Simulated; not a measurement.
LiLaO2 as one 4-atom ordering (R-3m) on the rocksalt lattice, relaxed with r2SCAN in a plane-wave code. Space group R-3m (No. 166), trigonal; conventional cell a = 3.631 Å, c = 15.116 Å, 14.38 Å³ an atom. Li has 6 O at 2.46 Å; La has 6 O at 2.43 Å; O has 3 La at 2.43 Å and 3 Li at 2.46 Å.

The axes x, y and z are those of this cell:
```yaml
crystal:
  lattice:
    - [1.81552, 1.04819, 5.03883]
    - [-1.81552, 1.04819, 5.03883]
    - [0.00000, -2.09638, 5.03883]
  atoms:
    - { symbol: Li, position: [0.00000, 0.00000, 0.00000] }
    - { symbol: La, position: [0.50000, 0.50000, 0.50000] }
    - { symbol: O, position: [0.24764, 0.24764, 0.24764] }
    - { symbol: O, position: [0.75236, 0.75236, 0.75236] }
```

Unstrained: The PBE gap is indirect, 4.045 eV (L to F), below the direct gap of 4.372 eV at k = (1/4, -3/8, -3/8). With r2SCAN the valence top lies at L and the conduction bottom at F, 4.485 eV higher; the smallest vertical gap, at k = (1/4, -3/8, -3/8), is 4.838 eV. The HSE06 gap is indirect, 5.384 eV (L to F), below the direct gap of 5.812 eV at k = (1/4, -3/8, -3/8). Meshes: PBE 8×8×8, r2SCAN 8×8×8, HSE06 6×6×6. Strains are changes of length per length. After each strain the atoms were relaxed again with r2SCAN in this cell and within any symmetry left, so distortions that break it or need a larger cell weren't tested; points keep the names that they have in the unstrained zone. The calculation is spin-unpolarised, and the structure need not be a phase that has been made.

Problem. Apply isotropic +5.53 % on every length. How far does the gap move, against the unstrained cell?

Solution. PBE: the gap goes from 4.045 to 3.680 eV (-0.365 eV); the edges go from L → F to (1/8, 3/8, -1/2) → Γ. r2SCAN: the gap goes from 4.485 to 4.316 eV (-0.169 eV); the edges go from L → F to (1/8, 3/8, -1/2) → Γ. HSE06: the gap goes from 5.384 to 5.012 eV (-0.372 eV); the edges go from L → F to (1/6, -1/2, -1/2) → Γ. The r2SCAN energy rises by 86.5 meV an atom.

Problem. Estimate what uniaxial -3.66 % along x, other directions held does to the gap.

Solution. PBE: the gap goes from 4.045 to 3.623 eV (-0.422 eV). r2SCAN: the gap goes from 4.485 to 4.048 eV (-0.437 eV). The r2SCAN energy rises by 10.5 meV an atom.

Spin-orbit coupling is left out.

Coordinates of k points refer to the reciprocal vectors of the primitive cell of the runs.

Wall time of the runs with 4 atoms in the input: PBE single point (3 runs), 1.4 to 3.1 s each; r2SCAN single point (3 runs), 3.5 to 7 s each; HSE06 single point (2 runs), 2.1 to 2.2 min each. They ran on 4 threads of Arm Neoverse V1 (where recorded). Each time covers all that its run computed. Some hosts were shared, so the times are rough. The program was a development build.
